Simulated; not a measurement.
# CuO (P4_2/mmc): settings compared

One crystal, CuO, is run at these levels: PBE, PBEsol, RPBE; tasks: density of states, phonons, single point, equation of state.

Everything below comes from runs of the program. Logs are shortened: lines on timing, memory, paths and dates and some standing lists are left out, and cuts for length are marked.

## 1. The structure

The structure is tetragonal, space group P4_2/mmc (No. 131). Conventional cell: a = 3.422 Å, b = 3.422 Å, c = 4.260 Å, α = 90.00°, β = 90.00°, γ = 90.00°. Cu (site symmetry mmm) is surrounded by 4 O at 2.02 Å. Around O (site symmetry -4m2) lie 4 Cu at 2.02 Å and 2 O at 2.13 Å.

Measurements of this composition are mostly on another form, of space group No. 15.

## 2. Density of states, PBE

input.yaml

```yaml
crystal:
  lattice:
    - [3.42205097, 0.0, 0.0]
    - [0.0, 3.42205097, 0.0]
    - [0.0, 0.0, 4.26046148]
  atoms:
    - { symbol: Cu, position: [0.0, 0.5, 0.0] }
    - { symbol: Cu, position: [0.5, 0.0, 0.5] }
    - { symbol: O, position: [0.0, 0.0, 0.25] }
    - { symbol: O, position: [0.0, 0.0, 0.75] }
hamiltonian:
  xc: pbe
  pseudopotentials: { kind: paw }
kpoints:
  mp_grid: { grid: [8, 8, 6] }
scf:
  occupations: { method: fermi_dirac, width: 0.05 }
  n_extra_bands: 10
output:
  forces: true
  stress: true
  eigenvalues: true
  dos: { projected: false, de: 0.05, nscf_kmesh: { grid: [12, 12, 9] } }
  write_density: true
  write_potential: true
  elf: true
  volumetric_format: npy
```

Potentials or basis: built-in PAW.

Started as:

```console
dft run input.yaml --threads 2 --pin off --max-ram 5632MiB --backend cpu --events-out ev --progress --plain --runs-dir out
```

The program printed:

```text
Warning: RAYON_NUM_THREADS=2 ignored (pool sized by the plan → 2); use --threads N
scf.n_extra_bands = 10 over 25 filled bands (N_el = 50.0): the run solves 35 bands
Engine: dft, aarch64-unknown-linux-gnu
Pseudopotentials: kind: paw
Pseudopotential: Cu, paw, valence charge 19, recommended cutoff 420 eV (normal), Cu.paw
Pseudopotential: O, paw, valence charge 6, recommended cutoff 420 eV (normal), O.paw
Functional definition: PBE
  parameter kappa = 0.804
  parameter beta = 0.06672455060314922
  exchange = pbe_x(kappa = kappa, mu = beta*pi^2/3)
  correlation = pbe_c(beta = beta)
Crystal: 4 atoms, lattice volume = 49.892 Å³
Basis set: ecut = 420 eV, 979 PW (Γ), exchange–correlation on 48×48×60 points (8 copies of the dense FFT grid, shifted against one another)
Bands: 35, of which v1, the nominal top of the filled ones, is band 25 counted from 1 (24 counted from 0)
Symmetry: 16 space group operations
Space group: P42/mmc (ITA 131), of the structure as read, at distance tolerance 3.7e-5 Å
k-points: 60 of 384
Non-local potential: Cu, projectors of the file, l = 0: 3, l = 1: 2, l = 2: 3, l = 3: 1
Non-local potential: O, projectors of the file, l = 0: 2, l = 1: 2, l = 2: 1
PAW form: soft (Blöchl's): semilocal exchange-correlation on the pseudo side does not see the compensation charge
PAW one-centre angular grid: Cu, 590 points (default); XC on 64 Gauss nodes
PAW one-centre angular grid: O, 110 points (default); XC on 64 Gauss nodes
Initial density: superposition of atomic densities (neutral atoms: chi_scale 0, normalization atom), corrected by the library's trained network
Initial wavefunctions: pseudopotential atomic-orbital guess
Functional: x = pbe(κ = 0.804, μ = 0.2195149727645171), c = pbe(β = 0.06672455060314922)
SCF iter   1: F=—  HF=-14381.097381 eV  |F-HF|=—  |Δ(HF+E_count)|=         —  Δρ=1.60e-2  dr2=6.54e-2  ethr=1.77e-3  ⟨swp⟩=5.3  Hψ=8078  notcnv=0  defer=23
preconditioner: auto → LDOS  [metal: Δε(μ)=0.018 eV  Ē_g=13.956 eV  σ=0.050 eV  W_gap=0.09  n_scr=18 (ndim 8)  ℏωp=30.7 eV  f_vac=0.119  D(μ)=2.37/eV (n_scr^D=18)  β→1.0]
SCF iter   2: F=—  HF=-14381.088376 eV  |F-HF|=—  |Δ(HF+E_count)|=   9.01e-3  Δρ=6.42e-3  dr2=1.19e-2  ethr=1.31e-4  ⟨swp⟩=2.7  Hψ=3881  notcnv=0  defer=192
SCF iter   3: F=—  HF=-14381.092086 eV  |F-HF|=—  |Δ(HF+E_count)|=   3.71e-3  Δρ=1.02e-2  dr2=3.03e-2  ethr=2.38e-5  ⟨swp⟩=2.0  Hψ=3816  notcnv=0  defer=192  recentre
SCF iter   4: F=—  HF=-14381.085607 eV  |F-HF|=—  |Δ(HF+E_count)|=   6.48e-3  Δρ=2.35e-3  dr2=2.09e-3  ethr=2.38e-5  ⟨swp⟩=2.2  Hψ=3238  notcnv=0  defer=192
SCF iter   5: F=—  HF=-14381.085562 eV  |F-HF|=—  |Δ(HF+E_count)|=   4.42e-5  Δρ=2.93e-4  dr2=2.59e-5  ethr=4.17e-6  ⟨swp⟩=1.0  Hψ=1908  notcnv=0  defer=192
SCF iter   6: F=—  HF=-14381.085461 eV  |F-HF|=—  |Δ(HF+E_count)|=   1.01e-4  Δρ=2.41e-5  dr2=1.36e-7  ethr=5.19e-8  ⟨swp⟩=2.1  Hψ=2729  notcnv=0  defer=192
SCF iter   7: F=-14381.085461 eV  HF=-14381.085461 eV  |F-HF|=3.36e-9  |Δ(HF+E_count)|=   1.43e-7  Δρ=3.17e-6  dr2=2.28e-9  ethr=2.00e-10  ⟨swp⟩=11.0  Hψ=13486  notcnv=0
SCF 1 converged in 7 iterations: F = -14381.085461 eV  dr2 = 2.28e-9
NSCF: frozen V_eff on 140 k-points
SCF converged after 7 iterations
Free energy (F): -14381.085461 eV
Harris-Foulkes:  -14381.085461 eV  (|F-HF|=3.36e-9)
Internal energy: -14381.065892 eV  (E = F + TS)
E sigma→0 (E₀):  -14381.075677 eV
Entropy (-TS):   -0.019569 eV (-4.892 meV/atom)
Fermi energy:    9.301608 eV
--- Per-component energies (eV) ---
  E_band       = -995.069975
  E_kinetic    = 939.355873
  E_local      = -10693.091347  (includes V_loc(G=0)·N_el)
  E_nonlocal   = 883.205643
  E_hartree    = 4633.529547
  E_xc         = -321.370485
  E_vxc        = -412.285069  (∫ρ·V_xc dr)
  E_paw        = -3643.931455  (= ΣΔE_a)
  E_vpaw       = -979.321848  (= ΣTr[D̂ρ^β])
  E_aug_tail   = 0.005366  (compensation charges beyond the density's cutoff)
  E_ewald      = -6178.769034
  E_smearing   = -0.019569  (= −TS)
  E_closure    = 0.000000  (closes the sum)
  Σ components = -14381.085461   (vs F -14381.085461, Δ=0.00e0)
--- Forces (eV/Å), atoms counted from 1 ---
  atom   1  Cu     0.00000000    -0.00000000     0.00000000
  atom   2  Cu     0.00000000    -0.00000000     0.00000000
  atom   3  O      0.00000000     0.00000000     0.00000000
  atom   4  O      0.00000000     0.00000000     0.00000000
  max |Σ_I F_I| component: 2.17e-19 eV/Å
--- Stress (GPa, compression-positive) ---
      -14.850919       0.000000       0.000000
        0.000000     -14.850919       0.000000
        0.000000       0.000000      21.380712
  P = ⅓ Tr σ = -2.7737 GPa (-27.737 kbar)
--- Band table (eV; the first three rows and the last of 60) ---
  k-point 0: bands = ["-103.1878", "-103.1874", "-60.6962", "-60.6962", "-60.5987", "-60.5938", "-60.4123", "-60.4123", "-10.7952", "-8.0069", "1.4007", "4.0524", "4.0524", "4.5694", "4.5694", "5.6420", "6.5183", "6.7714", "6.9541", "7.0629", "7.0629", "7.0881", "8.0521", "9.7272", "9.7797", "9.9608", "9.9608", "15.3917", "16.4510", "18.9198", "20.4688", "20.4688", "22.4560", "22.7104", "22.7104"]
  k-point 1: bands = ["-103.1878", "-103.1874", "-60.6962", "-60.6962", "-60.5984", "-60.5942", "-60.4123", "-60.4123", "-10.6577", "-8.2774", "1.8884", "3.9282", "3.9282", "4.7184", "4.7184", "5.7521", "6.5341", "6.7925", "6.8699", "7.0668", "7.1291", "7.1291", "7.9858", "8.7877", "9.8046", "9.8046", "10.4006", "14.0049", "17.3828", "20.0136", "20.5906", "20.5906", "21.6708", "22.7433", "22.7433"]
  k-point 2: bands = ["-103.1878", "-103.1875", "-60.6962", "-60.6962", "-60.5975", "-60.5951", "-60.4123", "-60.4123", "-10.2590", "-8.9200", "3.1488", "3.7693", "3.7693", "4.9238", "4.9238", "5.9227", "6.4218", "6.5430", "6.8502", "7.0086", "7.2986", "7.2986", "7.8070", "7.8626", "9.4629", "9.4629", "10.9021", "12.5323", "18.1256", "20.2664", "20.8776", "20.8776", "22.6631", "22.7202", "22.7202"]
  k-point 59: bands = ["-103.1876", "-103.1876", "-60.6979", "-60.6979", "-60.5961", "-60.5961", "-60.4133", "-60.4133", "-9.3358", "-9.3358", "3.5833", "3.5833", "3.8771", "3.8771", "5.2236", "5.2236", "6.6140", "6.6140", "6.8349", "6.8349", "7.5356", "7.5356", "7.7202", "7.7202", "8.1535", "8.1535", "12.8358", "12.8358", "17.5802", "17.5802", "18.3994", "18.3994", "25.1347", "25.1347", "27.8468"]
```

rho_z.tsv:

```text
# z_ang	rho[e/angstrom^3]
# format = dft-planar-average/11
# lattice	3.422050970	0.000000000	0.000000000
# lattice	0.000000000	3.422050970	0.000000000
# lattice	0.000000000	0.000000000	4.260461480
# sites	4
# site	29	0.000000000	1.711025485	0.000000000
# site	29	1.711025485	0.000000000	2.130230740
# site	8	0.000000000	0.000000000	1.065115370
# site	8	0.000000000	0.000000000	3.195346110
0.000000	2.312615e0
0.142015	1.973541e0
0.284031	1.291248e0
0.426046	7.673334e-1
0.568062	5.451480e-1
0.710077	5.299098e-1
[... 22 lines left out ...]
3.976431	1.291248e0
4.118446	1.973541e0
```

Wall time 5.6 s (2 threads of Arm Neoverse V1, shared host); peak memory 0.41 GiB.

What came out:

```
Free energy                          : -14381.0855 eV
Pressure                             : -2.8 GPa
Band gap on the k mesh               : none (metal or under the smearing width)
Density of states at the Fermi level : 2.20 states/eV per cell
```

Stress tensor (GPa, compression positive):
```
-14.85   0.00   0.00
  0.00 -14.85   0.00
  0.00   0.00  21.38
```

States per cell in windows of 0.5 eV (zero at the Fermi level; states under -8 eV left out):
```tsv
from (eV)	total
-8.0	0.07
-7.5	0.37
-7.0	0.95
-6.5	1.22
-6.0	2.03
-5.5	1.43
-5.0	2.28
-4.5	1.48
-4.0	0.43
-3.5	0.89
-3.0	3.75
-2.5	7.18
-2.0	4.58
-1.5	1.25
-1.0	1.00
-0.5	0.95
0.0	1.19
0.5	0.70
1.0	0.34
1.5	0.21
2.0	0.35
2.5	0.53
3.0	0.57
3.5	0.42
4.0	0.25
4.5	0.38
5.0	0.42
5.5	0.44
6.0	0.56
6.5	0.59
7.0	0.59
7.5	0.49
```

Caveat: the pressure holds a Pulay correction of +0.6 GPa for the finite cutoff; the run has no spin polarisation; semilocal functionals often make such compounds metallic where correlation or magnetic order opens a gap, which also shifts bond lengths. With open d or f shells a metallic result of PBE can be an artefact of self-interaction; +U or a hybrid may open a gap.

## 3. Phonons, PBEsol

input.yaml

```yaml
crystal:
  lattice:
    - [3.42205097, 0.0, 0.0]
    - [0.0, 3.42205097, 0.0]
    - [0.0, 0.0, 4.26046148]
  atoms:
    - { symbol: Cu, position: [0.0, 0.5, 0.0] }
    - { symbol: Cu, position: [0.5, 0.0, 0.5] }
    - { symbol: O, position: [0.0, 0.0, 0.25] }
    - { symbol: O, position: [0.0, 0.0, 0.75] }
hamiltonian:
  xc: pbesol
  pseudopotentials: { kind: paw }
kpoints:
  mp_grid: { grid: [7, 7, 5] }
scf:
  occupations: { method: fermi_dirac, width: 0.05 }
phonons:
  method: dfpt
```

Potentials or basis: built-in PAW.

Started as:

```console
dft run input.yaml --threads 2 --pin off --max-ram 5632MiB --backend cpu --events-out ev --progress --plain --runs-dir out
```

The program printed:

```text
Warning: RAYON_NUM_THREADS=2 ignored (pool sized by the plan → 2); use --threads N
zone centre: on kpoints.mp_grid the ground state, and the responses unless they are solved on pairs of k-points, stand on 48 of the mesh's 245 k-points, reduced under 4 symmetry operations, with k and −k counted as one. Each operation leaves every solved displacement unchanged or reverses it
[... 4 set-up lines as earlier in the session ...]
Functional definition: PBEsol
  exchange = pbesol_x
  correlation = pbesol_c
Crystal: 4 atoms, lattice volume = 49.892 Å³
Basis set: ecut = 420 eV, 979 PW (Γ), exchange–correlation on 48×48×60 points (8 copies of the dense FFT grid, shifted against one another)
Bands: 30, of which v1, the nominal top of the filled ones, is band 25 counted from 1 (24 counted from 0)
[... 1 set-up line as earlier in the session ...]
k-points: 48 of 245 (irreducible under 4 space group operations, time reversal used)
[... 3 set-up lines as earlier in the session ...]
PAW frozen core: Cu, regenerated for the run's functional, and the local potential with it (the file was generated under x = pbe(κ = 0.804, μ = 0.2195149727645171), c = pbe(β = 0.06672455060314922))
PAW frozen core: O, regenerated for the run's functional, and the local potential with it (the file was generated under x = pbe(κ = 0.804, μ = 0.2195149727645171), c = pbe(β = 0.06672455060314922))
[... 4 set-up lines as earlier in the session ...]
Functional: x = pbesol(κ = 0.804, μ = 0.12345679012345678), c = pbesol(β = 0.046)
SCF iter   1: F=—  HF=-14294.953468 eV  |F-HF|=—  |Δ(HF+E_count)|=         —  Δρ=2.37e-2  dr2=1.59e-1  ethr=1.77e-3  ⟨swp⟩=5.8  Hψ=5317  notcnv=0
preconditioner: auto → LDOS  [metal: Δε(μ)=0.080 eV  Ē_g=9.662 eV  σ=0.050 eV  W_gap=0.34  n_scr=18 (ndim 8)  ℏωp=30.7 eV  f_vac=0.119  D(μ)=2.69/eV (n_scr^D=28)  β→1.0]
SCF iter   2: F=—  HF=-14295.000271 eV  |F-HF|=—  |Δ(HF+E_count)|=   4.68e-2  Δρ=3.39e-2  dr2=3.01e-1  ethr=3.18e-4  ⟨swp⟩=2.5  Hψ=3297  notcnv=0
SCF iter   3: F=—  HF=-14294.913661 eV  |F-HF|=—  |Δ(HF+E_count)|=   8.66e-2  Δρ=7.13e-3  dr2=1.33e-2  ethr=3.18e-4  ⟨swp⟩=2.1  Hψ=2372  notcnv=0
SCF iter   4: F=—  HF=-14294.909599 eV  |F-HF|=—  |Δ(HF+E_count)|=   4.06e-3  Δρ=1.87e-3  dr2=1.17e-3  ethr=2.65e-5  ⟨swp⟩=2.1  Hψ=2657  notcnv=0
SCF iter   5: F=—  HF=-14294.909459 eV  |F-HF|=—  |Δ(HF+E_count)|=   1.40e-4  Δρ=7.25e-4  dr2=1.91e-4  ethr=2.33e-6  ⟨swp⟩=1.0  Hψ=1520  notcnv=0
SCF iter   6: F=—  HF=-14294.909432 eV  |F-HF|=—  |Δ(HF+E_count)|=   2.73e-5  Δρ=8.60e-5  dr2=2.06e-6  ethr=3.82e-7  ⟨swp⟩=2.0  Hψ=1715  notcnv=0
SCF iter   7: F=—  HF=-14294.909439 eV  |F-HF|=—  |Δ(HF+E_count)|=   7.08e-6  Δρ=1.89e-5  dr2=1.04e-7  ethr=4.11e-9  ⟨swp⟩=2.5  Hψ=2184  notcnv=0
SCF iter   8: F=—  HF=-14294.909439 eV  |F-HF|=—  |Δ(HF+E_count)|=   2.29e-8  Δρ=1.36e-5  dr2=6.26e-8  ethr=2.09e-10  ⟨swp⟩=1.0  Hψ=1440  notcnv=0
SCF iter   9: F=—  HF=-14294.909439 eV  |F-HF|=—  |Δ(HF+E_count)|=   8.40e-9  Δρ=3.66e-7  dr2=2.87e-11  ethr=1.25e-10  ⟨swp⟩=2.4  Hψ=1983  notcnv=0
SCF iter  10: F=-14294.909439 eV  HF=-14294.909439 eV  |F-HF|=3.64e-12  |Δ(HF+E_count)|=  4.37e-11  Δρ=5.24e-8  dr2=8.64e-13  ethr=1.00e-12  ⟨swp⟩=5.2  Hψ=6168  notcnv=0
SCF 1 converged in 10 iterations: F = -14294.909439 eV  dr2 = 8.64e-13
DFPT response loops at Γ: preconditioner auto → Kerker (q_TF=auto, 2.729 Å⁻¹) (partly filled bands, converged f_vac=0.107); β = 1.00, the filter's whole step (`scf.mixing.beta` (0.50) is not read by the response loops under this deck's `scf.mixing.preconditioner`; to damp them name `kerker` or `kerker_dos`, under which they read `scf.mixing.beta`, and type it under 1.00, their step now; both keys bind the ground state too); Broyden in place of MSR1
SCF converged after 10 iterations
Free energy (F): -14294.909439 eV
Harris-Foulkes:  -14294.909439 eV  (|F-HF|=3.64e-12)
Internal energy: -14294.887386 eV  (E = F + TS)
E sigma→0 (E₀):  -14294.898412 eV
Entropy (-TS):   -0.022053 eV (-5.513 meV/atom)
Fermi energy:    9.144148 eV
--- Per-component energies (eV) ---
  E_band       = -999.549946
  E_kinetic    = 937.552290
  E_local      = -10689.081239  (includes V_loc(G=0)·N_el)
  E_nonlocal   = 887.736675
  E_hartree    = 4624.580255
  E_xc         = -317.666880
  E_vxc        = -409.694126  (∫ρ·V_xc dr)
  E_paw        = -3559.727730  (= ΣΔE_a)
  E_vpaw       = -975.229362  (= ΣTr[D̂ρ^β])
  E_aug_tail   = 0.005296  (compensation charges beyond the density's cutoff)
  E_ewald      = -6178.769034
  E_core_change = 0.482980  (= ΣΔE_core)
  E_smearing   = -0.022053  (= −TS)
  E_closure    = 0.000000  (closes the sum)
  Σ components = -14294.909439   (vs F -14294.909439, Δ=0.00e0)
--- Band table (eV; the first three rows and the last of 48) ---
  k-point 0: bands = ["-103.0120", "-103.0116", "-60.6765", "-60.6765", "-60.5726", "-60.5676", "-60.3877", "-60.3877", "-10.9137", "-8.0736", "1.1390", "3.8670", "3.8670", "4.3717", "4.3717", "5.4631", "6.3670", "6.6266", "6.8212", "6.9258", "6.9258", "6.9488", "7.9139", "9.5393", "9.5718", "9.8073", "9.8073", "15.1457", "16.2482", "18.5769"]
  k-point 1: bands = ["-103.0120", "-103.0116", "-60.6765", "-60.6765", "-60.5721", "-60.5681", "-60.3877", "-60.3877", "-10.7142", "-8.4634", "1.8419", "3.7021", "3.7021", "4.5727", "4.5727", "5.6205", "6.3881", "6.6573", "6.6823", "6.9179", "7.0191", "7.0191", "7.8171", "8.3736", "9.5852", "9.5852", "10.3016", "13.4414", "17.2918", "20.1588"]
  k-point 2: bands = ["-103.0118", "-103.0117", "-60.6765", "-60.6765", "-60.5709", "-60.5693", "-60.3877", "-60.3877", "-10.1443", "-9.3097", "3.5391", "3.5391", "3.5546", "4.7904", "4.7904", "5.4529", "6.1696", "6.3682", "6.7376", "6.8371", "7.2267", "7.2267", "7.5363", "7.5800", "9.1798", "9.1798", "10.9088", "11.8463", "18.1766", "19.4564"]
  k-point 47: bands = ["-103.0117", "-103.0117", "-60.6788", "-60.6775", "-60.5699", "-60.5699", "-60.3890", "-60.3881", "-9.7671", "-9.0921", "3.0884", "3.1243", "3.8652", "4.0247", "4.4605", "5.5391", "6.3675", "6.5666", "6.7179", "6.7412", "7.2774", "7.3444", "7.4695", "7.5219", "7.8754", "8.5186", "11.9116", "13.6532", "17.1532", "17.2915"]
--- Phonons (Γ-DFPT): 5 representative perturbations + reference, on 48 of 245 k-points (Σ response iterations 30) ---
  k mesh reduced under 4 symmetry operations, with k and −k counted as one. Each operation leaves every solved displacement unchanged or reverses it
  ASR residual: 6.802e-4 → 0.000e0 eV/Å²; symmetrization residual: 4.827e-6 eV/Å²
  ASR residual per site (eV/Å²): 6.80e-4 6.80e-4 3.61e-4 3.61e-4
  Γ frequencies (cm⁻¹): 0.00 0.00 0.00 40.48 40.48 152.94 152.94 203.57 374.07 380.36 380.36 679.75
  non-analytic LO–TO correction: not included (Born effective charges unavailable; polar crystals: no LO–TO splitting at Γ)
```

second_order_force_constants.tsv:

```text
# format = dft-second-order-force-constants/2
# a1_ang = 3.42205097e0 0e0 0e0
# a2_ang = 0e0 3.42205097e0 0e0
[... 45 lines left out ...]
1	1	0	0	0	1	8.34720245052813e0	7.880905332432569e-31	-1.0846837446788912e-30	7.880905332432569e-31	4.4606383915882475e0	1.5407439555097887e-33	-1.0846837446788912e-30	1.5407439555097887e-33	8.130440689042082e0
[... 8 lines left out ...]
3	2	0	0	0	2	3.2834965601883894e0	-1.7333369499485123e-33	1.6428182425623122e-31	-1.3481509610710651e-33	3.2834965601883894e0	-5.931864228712686e-32	-1.6505219623398611e-31	6.085938624263665e-32	-1.0304160666403675e1
3	3	0	0	0	3	3.37989192111646e0	5.554381959612788e-31	-8.955574241400647e-31	5.554381959612788e-31	3.37989192111646e0	-1.9798559828300785e-31	-8.955574241400647e-31	-1.9798559828300785e-31	1.6880993268258244e1
```

Wall time 30 s (2 threads of Arm Neoverse V1, shared host); peak memory 0.51 GiB.

Results:

```yaml
Free_energy: -14294.9094 eV
Band_gap_on_the_k_mesh: none (metal or under the smearing width)
Highest_phonon_frequency_at_Γ: 680 cm⁻¹
```

Phonon frequencies in cm⁻¹ (negative: imaginary):
| q point | frequencies |
| --- | --- |
| (0.000, 0.000, 0.000) | 0 0 0 40 40 153 153 204 374 380 380 680 |

Caveat: the run has no spin polarisation; semilocal functionals often make such compounds metallic where correlation or magnetic order opens a gap, which also shifts bond lengths; the PAW data sets come from PBE, with cores solved anew for the run's functional, which leaves a small shift of forces and pressure. With open d or f shells a metallic result of PBEsol can be an artefact of self-interaction; +U or a hybrid may open a gap.

## 4. Single point, RPBE, 11.72 Å³/atom (volume scaled by 0.94)

input.yaml

```yaml
crystal:
  lattice:
    - [3.3521935935, 0.0, 0.0]
    - [0.0, 3.3521935935, 0.0]
    - [0.0, 0.0, 4.1734888825]
  atoms:
    - { symbol: Cu, position: [0.0, 0.5, 0.0] }
    - { symbol: Cu, position: [0.5, 0.0, 0.5] }
    - { symbol: O, position: [0.0, 0.0, 0.25] }
    - { symbol: O, position: [0.0, 0.0, 0.75] }
hamiltonian:
  xc: rpbe
  pseudopotentials: { kind: paw }
kpoints:
  mp_grid: { grid: [8, 8, 6] }
scf:
  occupations: { method: fermi_dirac, width: 0.05 }
output:
  forces: true
  stress: true
  eigenvalues: true
```

Started as:

```console
dft run input.yaml --threads 2 --pin off --max-ram 5632MiB --backend cpu --events-out ev --progress --plain --runs-dir out
```

It took 2.5 s on 2 threads of Arm Neoverse V1, shared host; peak memory 0.35 GiB.

Results (log left out):

```
Free energy            : -14394.9410 eV
Pressure               : 10.0 GPa
Band gap on the k mesh : none (metal or under the smearing width)
```

Caveat: the pressure holds a Pulay correction of +0.6 GPa for the finite cutoff; the run has no spin polarisation; semilocal functionals often make such compounds metallic where correlation or magnetic order opens a gap, which also shifts bond lengths; the PAW data sets come from PBE, with cores solved anew for the run's functional, which leaves a small shift of forces and pressure.

## 5. Single point, RPBE, 11.97 Å³/atom (volume scaled by 0.96)

Edit input.yaml of step 4 so:

```diff
@@ -2,5 +2,5 @@
   lattice:
-    - [3.3521935935, 0.0, 0.0]
-    - [0.0, 3.3521935935, 0.0]
-    - [0.0, 0.0, 4.1734888825]
+    - [3.3758013685, 0.0, 0.0]
+    - [0.0, 3.3758013685, 0.0]
+    - [0.0, 0.0, 4.2028806177]
   atoms:
```

Started as:

```console
dft run input.yaml --threads 2 --pin off --max-ram 5632MiB --backend cpu --events-out ev --progress --plain --runs-dir out
```

Run time: 2.5 s. Hardware: 2 threads of Arm Neoverse V1, shared host; peak memory 0.35 GiB.

It converged, with:

```yaml
Free_energy: -14394.9934 eV
Pressure: 6.9 GPa
Band_gap_on_the_k_mesh: none (metal or under the smearing width)
```

Caveat: the pressure holds a Pulay correction of +0.5 GPa for the finite cutoff; the run has no spin polarisation; semilocal functionals often make such compounds metallic where correlation or magnetic order opens a gap, which also shifts bond lengths; the PAW data sets come from PBE, with cores solved anew for the run's functional, which leaves a small shift of forces and pressure.

(Part 1 of 2 ends here.)
